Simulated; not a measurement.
## S started in the widest void in zincblende MgS, 65 atoms, charge −2

All numbers come from an electronic-structure code (PAW, plane waves, no spin–orbit coupling) at the single k point (¼, ¼, ¼) without its symmetry partners. The atoms were relaxed with PBEsol in a fixed cell; other functionals are single points on those atoms unless said otherwise. The valence top and gap of the host come from its small cell on a dense mesh, with the band extrema sought between the mesh points, lined up by the mean potential, PBEsol gap 3.32 eV, HSE06 gap 4.56 eV. The charge correction uses an assumed dielectric constant of 8.

Cell: a = 11.303 Å, b = 11.303 Å, c = 11.303 Å, α = 90.00°, β = 90.00°, γ = 90.00°.

Nearest atoms after relaxation, from the placed atom (for vacancies from the middle of the vacant sites): Mg at 2.33 Å, Mg at 2.33 Å, Mg at 2.33 Å, Mg at 2.33 Å, S at 3.13 Å, S at 3.13 Å, S at 3.13 Å, S at 3.14 Å.

Chemical potentials μ are those of reference phases of the elements at zero temperature by the same functional (the usual solids, diamond for C, grey Sn, and the molecules H2, N2, O2, F2, Cl2, Br2 and S8).

| functional | E(defect) − E(host) − Σ nμ + q·E_VBM (eV) | monopole (eV) | alignment (eV) | formation energy at E_F = VBM (eV) | moment (μB) | wall time, shared host |
| --- | --- | --- | --- | --- | --- | --- |
| PBEsol | 6.49 | 0.90 | -0.03 | 7.36 | 0 (no spin) | 5 s on NVIDIA H100 (relaxation) |

Question: Estimate the formation energy and moment that HSE06 gives on these atoms.

Answer: 9.04 eV at E_F = VBM (8.15 eV before the monopole term 0.90 eV and the alignment -0.01 eV), moment 0 (no spin).

Question: How does the monopole term follow by hand for this cubic cell?

Answer: q²·α·e²/(4πε₀)/(2εL) with the Madelung constant α = 2.837 and e²/4πε₀ = 14.40 eV·Å: 4 × 2.837 × 14.40 / (2 × 8 × 11.303) = 0.90 eV.

HSE06 one-electron levels near the gap (the ten most localised at most), from the host's valence top, not corrected for the charge's images:

```csv
level (eV),spin,filling,atoms sharing it,element of the atom with most weight
-0.02,both,2.00,14.3,S
-0.02,both,2.00,14.4,S
0.05,both,2.00,9.9,S
0.17,both,2.00,11.6,S
0.17,both,2.00,11.7,S
0.19,both,2.00,9.0,S
0.24,both,2.00,14.7,S
1.80,both,2.00,4.9,S
1.86,both,2.00,4.9,S
1.86,both,2.00,4.9,S
```

All elements are taken at their own reference at once; growth conditions shift these energies, within the limits that competing phases set.

One k point and a cell of this size can leave errors of several tenths of an eV in such numbers.
